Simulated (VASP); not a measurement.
# B₂₇N₂₆: finite-size correction: vacancy of N, charge 3

B₂₇N₂₆, defect, 53 atoms in the cell. PBE, charged point defect in a supercell; PAW potentials N, B (PBE set).

Defect: vacancy of N; Charge (e): 3.

## Input

INCAR.step1:
```
PREC = Accurate
ENCUT = 600
EDIFF = 1E-7
ISMEAR = 0
SIGMA = 0.05
ALGO = Normal
LREAL = False
LASPH = True
NELM = 100
LWAVE = False
LCHARG = False
IBRION = 2
NSW = 30
ISIF = 3
EDIFFG = -0.005
KPAR = 4
```

INCAR.step2:
```
PREC = Accurate
ENCUT = 560
EDIFF = 1E-8
ISMEAR = 0
SIGMA = 0.05
ALGO = Normal
LREAL = False
LASPH = True
NELM = 100
LWAVE = False
LCHARG = False
LEPSILON = True
KPAR = 4
```

INCAR.step3:
```
PREC = Accurate
ENCUT = 480
EDIFF = 1E-6
ISMEAR = 0
SIGMA = 0.05
ALGO = Normal
LREAL = Auto
LASPH = True
NELM = 100
LWAVE = False
LCHARG = False
KPAR = 2
NCORE = 2
```

INCAR.step4, as INCAR.step3 but for:
```
+ ISPIN = 2
+ NUPDOWN = 1
```

INCAR.step5, as INCAR.step4 but for:
```
- LWAVE = False
- ISPIN = 2
- NUPDOWN = 1
+ LWAVE = True
+ NELECT = 208.0
```

INCAR.step6, as INCAR.step5 but for:
```
- LWAVE = True
+ LWAVE = False
+ LMONO = True
+ EPSILON = 4.614
+ DIPOL = 0.25000 0.25000 0.25000
```

INCAR.step7, as INCAR.step6 but for:
```
- LMONO = True
+ IDIPOL = 4
```

KPOINTS.step1:
```
k-points
0
Gamma
  11 11 11
```

KPOINTS.step2:
```
k-points
0
Monkhorst-Pack
  12 12 12
```

KPOINTS.step3:
```
k-points
0
Gamma
  2 2 2
```

POSCAR.step1:
```
BN
1.0
    0.0000000000      1.8130010000      1.8130010000
    1.8130010000      0.0000000000      1.8130010000
    1.8130010000      1.8130010000      0.0000000000
N B
1 1
Direct
    0.7500000000      0.7500000000      0.7500000000
    0.0000000000      0.0000000000      0.0000000000
```

POSCAR.step2:
```
BN
1.0
    0.0000000000      1.8122639968      1.8122639968
    1.8122639968      0.0000000000      1.8122639968
    1.8122639968      1.8122639968      0.0000000000
N B
1 1
Direct
    0.7500000000      0.7500000000      0.7500000000
    0.0000000000      0.0000000000      0.0000000000
```

POSCAR.step3:
```
BN
1.0
    0.0000000000      5.4367919904      5.4367919904
    5.4367919904      0.0000000000      5.4367919904
    5.4367919904      5.4367919904      0.0000000000
N B
27 27
Direct
    0.2500000000      0.2500000000      0.2500000000
    0.2500000000      0.2500000000      0.5833333330
    0.2500000000      0.2500000000      0.9166666670
    0.2500000000      0.5833333330      0.2500000000
    0.2500000000      0.5833333330      0.5833333330
    0.2500000000      0.5833333330      0.9166666670
    0.2500000000      0.9166666670      0.2500000000
    0.2500000000      0.9166666670      0.5833333330
    0.2500000000      0.9166666670      0.9166666670
    0.5833333330      0.2500000000      0.2500000000
    0.5833333330      0.2500000000      0.5833333330
    0.5833333330      0.2500000000      0.9166666670
    0.5833333330      0.5833333330      0.2500000000
    0.5833333330      0.5833333330      0.5833333330
    0.5833333330      0.5833333330      0.9166666670
    0.5833333330      0.9166666670      0.2500000000
    0.5833333330      0.9166666670      0.5833333330
    0.5833333330      0.9166666670      0.9166666670
    0.9166666670      0.2500000000      0.2500000000
    0.9166666670      0.2500000000      0.5833333330
    0.9166666670      0.2500000000      0.9166666670
    0.9166666670      0.5833333330      0.2500000000
    0.9166666670      0.5833333330      0.5833333330
    0.9166666670      0.5833333330      0.9166666670
    0.9166666670      0.9166666670      0.2500000000
    0.9166666670      0.9166666670      0.5833333330
    0.9166666670      0.9166666670      0.9166666670
    0.0000000000      0.0000000000      0.0000000000
    0.0000000000      0.0000000000      0.3333333330
    0.0000000000      0.0000000000      0.6666666670
    0.0000000000      0.3333333330      0.0000000000
    0.0000000000      0.3333333330      0.3333333330
    0.0000000000      0.3333333330      0.6666666670
    0.0000000000      0.6666666670      0.0000000000
    0.0000000000      0.6666666670      0.3333333330
    0.0000000000      0.6666666670      0.6666666670
    0.3333333330      0.0000000000      0.0000000000
    0.3333333330      0.0000000000      0.3333333330
    0.3333333330      0.0000000000      0.6666666670
    0.3333333330      0.3333333330      0.0000000000
    0.3333333330      0.3333333330      0.3333333330
    0.3333333330      0.3333333330      0.6666666670
    0.3333333330      0.6666666670      0.0000000000
    0.3333333330      0.6666666670      0.3333333330
    0.3333333330      0.6666666670      0.6666666670
    0.6666666670      0.0000000000      0.0000000000
    0.6666666670      0.0000000000      0.3333333330
    0.6666666670      0.0000000000      0.6666666670
    0.6666666670      0.3333333330      0.0000000000
    0.6666666670      0.3333333330      0.3333333330
    0.6666666670      0.3333333330      0.6666666670
    0.6666666670      0.6666666670      0.0000000000
    0.6666666670      0.6666666670      0.3333333330
    0.6666666670      0.6666666670      0.6666666670
```

POSCAR.step4:
```
B27N26
1.0
    0.0000000000      5.4367919904      5.4367919904
    5.4367919904      0.0000000000      5.4367919904
    5.4367919904      5.4367919904      0.0000000000
N B
26 27
Direct
    0.2500000000      0.2500000000      0.5833333330
    0.2500000000      0.2500000000      0.9166666670
    0.2500000000      0.5833333330      0.2500000000
    0.2500000000      0.5833333330      0.5833333330
    0.2500000000      0.5833333330      0.9166666670
    0.2500000000      0.9166666670      0.2500000000
    0.2500000000      0.9166666670      0.5833333330
    0.2500000000      0.9166666670      0.9166666670
    0.5833333330      0.2500000000      0.2500000000
    0.5833333330      0.2500000000      0.5833333330
    0.5833333330      0.2500000000      0.9166666670
    0.5833333330      0.5833333330      0.2500000000
    0.5833333330      0.5833333330      0.5833333330
    0.5833333330      0.5833333330      0.9166666670
    0.5833333330      0.9166666670      0.2500000000
    0.5833333330      0.9166666670      0.5833333330
    0.5833333330      0.9166666670      0.9166666670
    0.9166666670      0.2500000000      0.2500000000
    0.9166666670      0.2500000000      0.5833333330
    0.9166666670      0.2500000000      0.9166666670
    0.9166666670      0.5833333330      0.2500000000
    0.9166666670      0.5833333330      0.5833333330
    0.9166666670      0.5833333330      0.9166666670
    0.9166666670      0.9166666670      0.2500000000
    0.9166666670      0.9166666670      0.5833333330
    0.9166666670      0.9166666670      0.9166666670
    0.0000000000      0.0000000000      0.0000000000
    0.0000000000      0.0000000000      0.3333333330
    0.0000000000      0.0000000000      0.6666666670
    0.0000000000      0.3333333330      0.0000000000
    0.0000000000      0.3333333330      0.3333333330
    0.0000000000      0.3333333330      0.6666666670
    0.0000000000      0.6666666670      0.0000000000
    0.0000000000      0.6666666670      0.3333333330
    0.0000000000      0.6666666670      0.6666666670
    0.3333333330      0.0000000000      0.0000000000
    0.3333333330      0.0000000000      0.3333333330
    0.3333333330      0.0000000000      0.6666666670
    0.3333333330      0.3333333330      0.0000000000
    0.3333333330      0.3333333330      0.3333333330
    0.3333333330      0.3333333330      0.6666666670
    0.3333333330      0.6666666670      0.0000000000
    0.3333333330      0.6666666670      0.3333333330
    0.3333333330      0.6666666670      0.6666666670
    0.6666666670      0.0000000000      0.0000000000
    0.6666666670      0.0000000000      0.3333333330
    0.6666666670      0.0000000000      0.6666666670
    0.6666666670      0.3333333330      0.0000000000
    0.6666666670      0.3333333330      0.3333333330
    0.6666666670      0.3333333330      0.6666666670
    0.6666666670      0.6666666670      0.0000000000
    0.6666666670      0.6666666670      0.3333333330
    0.6666666670      0.6666666670      0.6666666670
```

Commands (each step's output is kept before the next begins):
```
cat potpaw_PBE.64/N/POTCAR potpaw_PBE.64/B/POTCAR > POTCAR
cp INCAR.step1 INCAR
cp KPOINTS.step1 KPOINTS
cp POSCAR.step1 POSCAR
mpirun -np 4 vasp_std > vasp.out
rm WAVECAR CHG
cp INCAR.step2 INCAR
cp KPOINTS.step2 KPOINTS
cp POSCAR.step2 POSCAR
mpirun -np 4 vasp_std > vasp.out
rm WAVECAR CHG
cp INCAR.step3 INCAR
cp KPOINTS.step3 KPOINTS
cp POSCAR.step3 POSCAR
mpirun -np 4 vasp_std > vasp.out
rm WAVECAR CHG
cp INCAR.step4 INCAR
cp POSCAR.step4 POSCAR
mpirun -np 4 vasp_std > vasp.out
rm WAVECAR CHG
cp INCAR.step5 INCAR
mpirun -np 4 vasp_std > vasp.out
cp INCAR.step6 INCAR
mpirun -np 4 vasp_std > vasp.out
cp INCAR.step7 INCAR
mpirun -np 4 vasp_std > vasp.out
```

## Result

- Level over the valence top, corrected by a screened point charge and aligned potentials (eV): -0.43
- Uncorrected level (eV): 0.63
- Point-charge term (eV): 5.922
- Alignment term (eV): -2.752
- Cube root of the cell's volume (Å): 6.85

Level of the charged state (eV over the valence top):

| Treatment | eV |
|---|---|
| none | 0.63 |
| point charge in the crystal's dielectric | -1.35 |
| and potentials aligned far from the defect | -0.43 |

What VASP's own tags add to the energy:

| Tag | eV |
|---|---|
| LMONO with EPSILON | 5.922 |

Supercell on the primitive cell's vectors: (3 0 0), (0 3 0), (0 0 3).

Limits: the charge sits at a band edge and not on the defect in this cell, so the corrections, made for a bound charge, don't hold; the atoms stay at their places in the host, so the level is that of the unrelaxed defect; PBE's gap of the host is below the measured one, so levels near the band edges can shift or sink into the bands.

VASP 6.6.1 took 371 s on 4 cores (Intel Xeon 6975P-C (Granite Rapids)), a shared host.
